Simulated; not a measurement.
The elements of this relaxed trial crystal are hidden behind letters.

```
lattice vectors (Å)
   2.7456    0.0000    0.0000
  -1.3728    2.3777    0.0000
   0.0000    0.0000    9.0332
fractional positions
X 0.3333 0.6667 0.0000
Z 0.3333 0.6667 0.5000
Z 0.6667 0.3333 0.2319
Z 0.6667 0.3333 0.7681
```

Method: DFT PBE, scalar-relativistic, plane waves, PAW. The final run on the 4-atom cell used 420 eV, a Γ-centred 18×18×6 mesh, 0.10 eV smearing and collinear spin.

```
Space group                                : P-6m2 (No. 187)
Conventional cell                          : a = 2.746 Å, c = 9.033 Å
Volume per atom                            : 14.74 Å³
Density                                    : 18.13 g/cm³
Energy over the elements                   : +0.02 eV/atom
Gap on the 18×18×6 mesh of the 4-atom cell : 0 eV (a metal)
Net moment per atom                        : 0.39 μB
```

Energies are uncorrected and count from the elements' standard states at the same level.

Problem. X is a d-block element of period 4 and Z is a d-block element of period 6. Which elements are they?

Solution. X = Ni, Z = Pt, so the formula is NiPt3. Density times volume gives a mean mass of 18.13 × 14.74/1.6605 = 160.9 u per atom, and this set has 161.0 u. Ni has 6 Pt at 2.63 Å and 6 Ni at 2.75 Å; Pt on a site of symmetry -6m2 is surrounded by 12 Pt at 2.75–2.89 Å; Pt on a site of symmetry 3m is surrounded by 3 Ni at 2.63 Å and 9 Pt at 2.75–2.89 Å. Other sets within the hints have nearly the same mass, so mass alone doesn't settle it; this one was computed.

These runs have no spin–orbit coupling, which can matter for Pt. The magnetic state reached may not be the lowest. A structure relaxed within its symmetry needn't be a true minimum. Another cell of NiPt3 relaxed alike, in P4/mmm, lies 74 meV/atom lower, so this cell isn't the stable form at this level.

Wall-clock times with 4 atoms in the input, where recorded: PBE single point, 6.3 s; PBE cell relaxation (3 runs), 21 s to 4 min each. They ran on one thread of Intel Xeon 6975P-C (Granite Rapids). Launch command: `dft run input.yaml --threads 1 --pin off --max-ram 2560MiB --backend cpu --events-out ev --progress --plain --runs-dir out`. This isn't a like-for-like benchmark. The hosts were shared, so the times are rough. The program was a development build.
